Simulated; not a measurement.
A single layer of LaGe2 after relaxation:

```
La Ge
1.0
     4.03636    0.00000    0.00000
    -2.01818    3.49559    0.00000
     0.00000    0.00000   30.00000
La Ge
1 2
Direct
  0.00000 0.00000 0.57497
  0.33333 0.66667 0.51374
  0.66667 0.33333 0.47796
```

All numbers below come from an electronic-structure code, DFT PBE+D3(BJ), scalar-relativistic, plane waves, PAW. Cutoff 420 eV; k points 12×12×1 on the computed 3-atom cell (Γ-centred); Gaussian smearing, width 0.10 eV; no spin polarisation. The sheet is isolated along c (Coulomb cut-off).

(1) What do its bands look like near the Fermi level?

Spin-orbit coupling is left out, which matters for the bands of heavy elements. Empty f levels come out too low without a Hubbard U and can form the conduction band's edge or flat bands above it. The sheet is a generated trial structure of the MX2ene type, which may not exist.

Results:

(1) Path Γ–M–K–Γ, 16 steps a segment; levels in eV from the Fermi level, bands counted among those of the PAW valence electrons:

| k (1/Å) | point | band 18 | band 19 | band 20 | band 21 | band 22 | band 23 |
| --- | --- | --- | --- | --- | --- | --- | --- |
| 0.000 | Γ | -1.24 | -1.24 | -0.05 | 0.44 | 1.07 | 1.14 |
| 0.056 |  | -1.26 | -1.25 | -0.03 | 0.47 | 1.01 | 1.13 |
| 0.112 |  | -1.29 | -1.26 | -0.04 | 0.56 | 0.91 | 1.11 |
| 0.169 |  | -1.36 | -1.24 | -0.10 | 0.61 | 0.87 | 1.09 |
| 0.225 |  | -1.44 | -1.19 | -0.20 | 0.58 | 0.93 | 1.08 |
| 0.281 |  | -1.54 | -1.14 | -0.32 | 0.52 | 0.99 | 1.09 |
| 0.337 |  | -1.65 | -1.11 | -0.41 | 0.48 | 1.03 | 1.10 |
| 0.393 |  | -1.76 | -1.13 | -0.44 | 0.46 | 1.05 | 1.12 |
| 0.449 |  | -1.88 | -1.22 | -0.40 | 0.46 | 1.05 | 1.14 |
| 0.505 |  | -1.99 | -1.33 | -0.30 | 0.48 | 1.03 | 1.16 |
| 0.562 |  | -2.09 | -1.46 | -0.18 | 0.51 | 1.00 | 1.17 |
| 0.618 |  | -2.17 | -1.59 | -0.05 | 0.56 | 0.97 | 1.18 |
| 0.674 |  | -2.25 | -1.70 | 0.07 | 0.61 | 0.92 | 1.19 |
| 0.730 |  | -2.31 | -1.79 | 0.18 | 0.65 | 0.89 | 1.19 |
| 0.786 |  | -2.35 | -1.87 | 0.27 | 0.66 | 0.86 | 1.18 |
| 0.843 |  | -2.38 | -1.91 | 0.34 | 0.66 | 0.84 | 1.18 |
| 0.899 | M | -2.39 | -1.93 | 0.36 | 0.66 | 0.84 | 1.18 |
| 0.931 |  | -2.39 | -1.92 | 0.37 | 0.66 | 0.84 | 1.18 |
| 0.964 |  | -2.41 | -1.91 | 0.38 | 0.66 | 0.84 | 1.18 |
| 0.996 |  | -2.43 | -1.89 | 0.39 | 0.66 | 0.86 | 1.18 |
| 1.028 |  | -2.44 | -1.86 | 0.39 | 0.65 | 0.90 | 1.18 |
| 1.061 |  | -2.44 | -1.83 | 0.37 | 0.63 | 0.94 | 1.18 |
| 1.093 |  | -2.43 | -1.79 | 0.34 | 0.61 | 0.99 | 1.18 |
| 1.126 |  | -2.40 | -1.75 | 0.29 | 0.59 | 1.03 | 1.17 |
| 1.158 |  | -2.37 | -1.72 | 0.24 | 0.57 | 1.05 | 1.16 |
| 1.191 |  | -2.33 | -1.69 | 0.21 | 0.54 | 1.07 | 1.14 |
| 1.223 |  | -2.29 | -1.67 | 0.18 | 0.52 | 1.08 | 1.13 |
| 1.256 |  | -2.24 | -1.66 | 0.17 | 0.49 | 1.09 | 1.12 |
| 1.288 |  | -2.19 | -1.67 | 0.17 | 0.46 | 1.08 | 1.11 |
| 1.320 |  | -2.15 | -1.68 | 0.19 | 0.43 | 1.07 | 1.11 |
| 1.353 |  | -2.10 | -1.70 | 0.22 | 0.41 | 1.05 | 1.12 |
| 1.385 |  | -2.07 | -1.72 | 0.24 | 0.40 | 1.04 | 1.12 |
| 1.418 | K | -2.06 | -1.73 | 0.25 | 0.39 | 1.04 | 1.12 |
| 1.482 |  | -2.11 | -1.69 | 0.23 | 0.39 | 1.05 | 1.12 |
| 1.547 |  | -2.22 | -1.60 | 0.18 | 0.37 | 1.08 | 1.12 |
| 1.612 |  | -2.34 | -1.50 | 0.10 | 0.36 | 1.06 | 1.16 |
| 1.677 |  | -2.47 | -1.39 | 0.01 | 0.38 | 1.03 | 1.18 |
| 1.742 |  | -2.59 | -1.28 | -0.08 | 0.40 | 1.00 | 1.18 |
| 1.807 |  | -2.69 | -1.18 | -0.16 | 0.41 | 0.99 | 1.16 |
| 1.872 |  | -2.72 | -1.08 | -0.22 | 0.39 | 1.00 | 1.14 |
| 1.937 |  | -2.57 | -1.01 | -0.24 | 0.35 | 1.01 | 1.12 |
| 2.001 |  | -2.33 | -0.98 | -0.24 | 0.31 | 0.99 | 1.14 |
| 2.066 |  | -2.08 | -0.99 | -0.20 | 0.30 | 0.95 | 1.16 |
| 2.131 |  | -1.84 | -1.05 | -0.17 | 0.37 | 0.90 | 1.17 |
| 2.196 |  | -1.62 | -1.13 | -0.14 | 0.48 | 0.84 | 1.16 |
| 2.261 |  | -1.45 | -1.20 | -0.09 | 0.60 | 0.80 | 1.13 |
| 2.326 |  | -1.33 | -1.25 | -0.04 | 0.58 | 0.86 | 1.11 |
| 2.390 |  | -1.26 | -1.26 | -0.03 | 0.48 | 0.99 | 1.13 |
| 2.455 | Γ | -1.24 | -1.24 | -0.05 | 0.44 | 1.07 | 1.14 |

Band gap: none (metal or semimetal).

Timing: the PBE+D3(BJ) single point behind this (3 atoms in its input) took 72 s (wall time) on 2 threads of Arm Neoverse V1, with a peak memory of 0.83 GiB. Command: `dft run input.yaml --threads 2 --pin off --max-ram 5632MiB --backend cpu --events-out ev --progress --plain --runs-dir out`. The host was shared, and the program was a development build.
